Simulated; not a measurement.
Theory: DFT PBE, scalar-relativistic, plane waves, PAW. All cells share a 420 eV cutoff and Γ-centred k meshes spaced about 0.3 Å⁻¹ or finer (0.25 for metals, 2π included). No spin polarisation.

This relaxed SiB5C cell comes from a structure search over trial cells.

```
Si B C
1.0
     4.27713   -3.05490    0.00000
     4.27713    3.05490    0.00000
    -2.29672    0.00000    4.74429
Si B C
2 10 2
Direct
  0.39713 0.39713 0.58856
  0.60287 0.60287 0.41144
  0.01441 0.32308 0.98413
  0.32308 0.01441 0.98413
  0.01353 0.01353 0.67542
  0.17378 0.71692 0.81430
  0.71692 0.17378 0.81430
  0.67692 0.98559 0.01587
  0.98559 0.67692 0.01587
  0.98647 0.98647 0.32458
  0.28308 0.82622 0.18570
  0.82622 0.28308 0.18570
  0.17762 0.17762 0.26750
  0.82238 0.82238 0.73250
```

Problem. Is it a true minimum?

Solution. As far as tested, yes. The phonons at Γ show no imaginary mode. After random moves of the atoms it relaxes back. Other q points weren't tested. The optical modes at Γ run from 311 to 1019 cm⁻¹ without the long-range field that lifts LO modes in polar insulators. Around Si lie 1 C at 1.90 Å, 2 B at 1.98 Å and 1 Si at 2.32 Å; B on a site of symmetry 1 has 1 C at 1.74 Å and 5 B at 1.77–1.89 Å; around B on a site of symmetry m lie 5 B at 1.76–1.85 Å and 1 C at 1.79 Å; C has 5 B at 1.69–1.79 Å and 1 Si at 1.90 Å; 1 more site not described.

Wall-clock times, where recorded: PBE cell relaxation (14 atoms), 60 s on one thread; PBE phonon run, 9.2 min on 3 threads. They ran on Intel Xeon at 2.5 GHz (Skylake/Cascade Lake). The times give a sense of scale, and aren't a controlled comparison. The hosts were shared, and the program was a development build.
